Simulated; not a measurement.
## Calculated O-17 NMR of the central transition for K2CO3 with one atom moved

Cell: an entry of the Crystallography Open Database (COD), relaxed with PBE at fixed cell and then changed (atom 10 (O) moved by 0.10 Å).

```yaml
crystal:
  lattice:
    - [2.83750, -4.96000, 0.00000]
    - [2.83750, 4.96000, 0.00000]
    - [-0.83096, 0.00000, 6.96863]
  atoms:
    - { symbol: K, position: [0.66537, 0.33463, 0.25000] }
    - { symbol: K, position: [0.33463, 0.66537, 0.75000] }
    - { symbol: K, position: [0.00000, 0.00000, 0.50000] }
    - { symbol: K, position: [0.00000, 0.00000, 0.00000] }
    - { symbol: C, position: [0.66710, 0.33290, 0.75000] }
    - { symbol: C, position: [0.33290, 0.66710, 0.25000] }
    - { symbol: O, position: [0.79809, 0.20191, 0.75000] }
    - { symbol: O, position: [0.20191, 0.79809, 0.25000] }
    - { symbol: O, position: [0.78477, 0.58125, 0.70270] }
    - { symbol: O, position: [0.40074, 0.21108, 0.80152] }
    - { symbol: O, position: [0.21523, 0.41875, 0.29730] }
    - { symbol: O, position: [0.58125, 0.78477, 0.20270] }
```

Sites (sets of like atoms) are named by element and the number of their first atom in this list.

Computed with an electronic-structure code: DFT, PBE, plane waves and PAW, scalar-relativistic, 420 eV cutoff, Γ-centred 5×5×3 k-points, Fermi–Dirac smearing 0.02 eV.

O-17 has I = 5/2 and Q = -25.58 mb (Pyykkö 2018); at 14.1 T its Larmor frequency is ν₀ = 81.4 MHz. Only the quadrupole interaction is simulated: positions count from each site's isotropic chemical shift, and shift anisotropy, dipolar and J coupling are left out.

Q: Give C_Q, η, the quadrupolar product P_Q = |C_Q|(1 + η²/3)^½, the second-order isotropic shift and the breadth of the pattern (static powder) for each O site.

A: 

| site | first shell | C_Q (MHz) | η | P_Q (MHz) | δ_QIS (ppm) | breadth (kHz) |
| --- | --- | --- | --- | --- | --- | --- |
| O7 | 1 C at 1.30 Å; also 4 K at 2.66–2.86 Å | 7.49 | 0.93 | 8.50 | -65.4 | 39.9 |
| O8 | 1 C at 1.30 Å; also 4 K at 2.66–2.86 Å | 7.35 | 0.96 | 8.41 | -64.0 | 39.1 |
| O9 | 1 C at 1.30 Å; also 5 K at 2.62–3.28 Å | 7.49 | 0.92 | 8.49 | -65.2 | 39.8 |
| O10 | 1 C at 1.40 Å; also 5 K at 2.53–3.28 Å | -8.75 | 0.73 | 9.49 | -81.5 | 48.8 |
| O11 | 1 C at 1.30 Å; also 5 K at 2.62–3.28 Å | 7.31 | 0.98 | 8.39 | -63.7 | 38.9 |
| O12 | 1 C at 1.30 Å; also 5 K at 2.62–3.28 Å | 7.32 | 0.97 | 8.39 | -63.8 | 38.9 |

δ_QIS = −(ν_Q²/30ν₀²)[I(I+1) − 3/4](1 + η²/3) × 10⁶ ppm with ν_Q = 3|C_Q|/[2I(2I−1)]; it falls as 1/B₀² in ppm, and the breadth as 1/B₀ in kHz.

At O10 V_zz points along its bond to C (within 1°).

The atoms aren't relaxed after the move (largest force 3.4 eV/Å).

Hardware: 1 thread of Arm Neoverse V1 (aarch64; 8 cores open to the job, memory cap 3.0 GiB, no GPU), a shared host with a load of 0.5 a core. Wall time 54 s, CPU time 54 s, peak memory 0.54 GiB.
